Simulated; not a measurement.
## Structures of BiPb3: which is lowest?

Plane-wave DFT with scalar-relativistic PAW potentials, cutoff 420 eV, Γ-centred meshes chosen by cell and gap, Gaussian smearing with energies taken to zero width. Every cell was relaxed (cell and atoms) in a run of its own, within the symmetry of its start. Functional: PBE.

Relaxed structures (starts from databases or built by putting these elements on another compound's sites):
A. I4/mmm, 4 atoms in the computed cell, a = 5.016 Å, c = 10.246 Å; sites (symmetry × multiplicity) Bi 4/mmm × 2, Pb -4m2 × 4 + 4/mmm × 2; start: built
B. Fm-3m, 4 atoms in the computed cell, a = 7.987 Å; sites (symmetry × multiplicity) Bi m-3m × 4, Pb -43m × 8 + m-3m × 4; start: built

Q: Rank them by energy. Could pressure change the order?

A:
| structure | group | E − E(lowest) (meV/atom) | V (Å³/atom) | gap on mesh (eV) |
| --- | --- | --- | --- | --- |
| A | I4/mmm | 0.0 | 32.22 | 0.00 |
| B | Fm-3m | 33 | 31.84 | 0.00 |

A is lowest, 33 meV/atom under B. The two lowest differ in volume by under 3 %, too little for a first-order estimate of what pressure does to that pair (other pairs aren't weighed here); with rigid cells even 3 % in favour of the higher one would need about 5 GPa. Other structures may lie lower than all of these, and vibrations aren't counted.

Spin-orbit coupling is left out, which matters for the bands of heavy elements. For Tl, Pb and Bi spin-orbit coupling shifts energies too.

Run times: of two timed runs behind this (PBE cell relaxation; inputs of 4 atoms), the shorter took 30 s of wall time and the longer 5 min, on one thread of Arm Neoverse V1 or Intel Xeon Platinum 8488C (Sapphire Rapids). Launch command: `dft run input.yaml --threads 1 --pin off --max-ram 2560MiB --backend cpu --events-out ev --progress --plain --runs-dir out`. The hosts were shared, so the times are rough. The program was a development build.
